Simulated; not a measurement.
## Structure optimisation: arsenic, simple cubic

Method: DFT, RPBE, plane waves (420 eV) with PAW, scalar-relativistic. (PAW data from PBE, frozen cores regenerated.)

k-point mesh 12×12×12, Fermi-Dirac smearing 0.1 eV, no spin polarisation. Cell and atoms relax.

Starting structure:

```yaml
crystal:
  lattice:
    - [2.703744177, 0.0, 0.0]
    - [0.0, 2.703744177, 0.0]
    - [0.0, 0.0, 2.703744177]
  atoms:
    - { symbol: As, position: [0.0, 0.0, 0.0] }
hamiltonian:
  xc: rpbe
  pseudopotentials:
    kind: paw
    paw:
      As: "pseudopotentials/As.paw"
basis:
  ecutwfc: 420
  fft_grid_basis: typed
kpoints:
  mp_grid: { grid: [12, 12, 12], shift: [0, 0, 0] }
magnetization:
  spin_polarized: false
scf:
  occupations: { method: fermi_dirac, width: 0.1 }
relax:
  max_steps: 60
  f_tol: 0.01
  cell: {}
```

Problem. What cell does the relaxation end in?

Solution. Pm-3m with a = 2.754 Å; 20.88 Å³ per atom against 19.76 at the start (5.7 %).

Problem. How much energy does the relaxation gain?

Solution. 14.4 meV per atom.

Timing: the RPBE relaxation behind this took 2.6 s on 2 threads (processor not recorded). The program was a development build.
